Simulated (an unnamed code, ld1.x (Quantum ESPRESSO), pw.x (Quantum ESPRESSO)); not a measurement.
**From atom to crystal: PAW potential for nickel (Ni)**

- Element: Ni (Z = 28)
- Generator: ld1.x (Quantum ESPRESSO) 7.5
- Type: PAW
- Functional: PBE
- Relativity: scalar-relativistic
- Frozen core: [Ne]
- Valence charge: 18
- Reference configuration: 3s2 3p6 3d8 4s2 4p0
- Partial waves: 3s (bound): rcut 1.00, rcutus 1.20 bohr; 4s (bound): rcut 1.00, rcutus 1.20 bohr; 3p (bound): rcut 1.10, rcutus 1.20 bohr; 4p (bound, empty): rcut 1.10, rcutus 1.20 bohr; 3d (bound): rcut 1.70, rcutus 1.90 bohr; 3d channel at 1.15 Ry: rcut 1.70, rcutus 1.90 bohr
- Local potential: all-electron potential smoothed inside 1.85 bohr (lloc = -1)
- Core correction: Bessel-smoothed model core inside 0.95 bohr
- Augmentation charge: BESSEL, radius 0.95 bohr

Atomic tests: cutoffs needed: 70 Ry and 110 Ry (the cutoffs (Ry, on a coarse ladder) from which the occupation-weighted sum of valence levels, in a spherical-Bessel basis at the reference potential, stays within 10 and 1 mRy of its value at 400 Ry); ghost test: no extra level below or beside the all-electron valence levels (s, p, d, f tested) (spherical-Bessel basis up to 400 Ry, 20 bohr box); largest excitation error: -16 meV (all-electron minus pseudo) for 3s2 3p6 3d7 4s0 4p0, out of 7 test configurations.

Crystal test: bcc Ni in pw.x 7.5, no spin, 16³ k-points, Fermi–Dirac smearing 0.01 Ry, cutoffs 135/900 Ry. The reference is all-electron LAPW (unnamed code) with the same functional, mesh and smearing; V0 and B0 come from Birch–Murnaghan fits to the pressures at five volumes. Errors are pseudo minus all-electron; Δ is the rms difference of the E(V) curves that follow from these fits, minima aligned, over ±6 % about the mean V0. Mesh and smearing are coarse, so the numbers serve the comparison and aren't converged zero-temperature values; the lattice is a test structure that the element need not adopt. Spin polarisation and strong correlation are left out, which matters for this element.

| V (Å³/atom) | P all-electron (GPa) | P pseudo (GPa) |
| --- | --- | --- |
| 10.434 | 10.64 | 12.09 |
| 10.708 | 4.67 | 5.92 |
| 10.983 | -0.48 | 0.70 |
| 11.258 | -4.92 | -3.86 |
| 11.532 | -8.74 | -7.78 |

All-electron: a0 = 2.798 Å (V0 = 10.96 Å³/atom), B0 = 193.3 GPa.

Pseudopotential: mean pressure error (GPa): +1.18; a0 (Å): 2.804; a0 error (%): +0.20; B0 error (%): -0.6; Δ (meV/atom): 2.8.

Question: At the middle volume, how do free energy and pressure move when the wave cutoff is lowered (ecutrho held at 900 Ry)?

Answer:

```csv
cutoff (Ry),shift of F (meV/atom),shift of P (GPa)
61,+296.6,-6.91
81,+66.6,-4.22
108,+7.1,+0.29
```

The 8 pw.x runs together took about 12 min on one core of a shared server CPU.
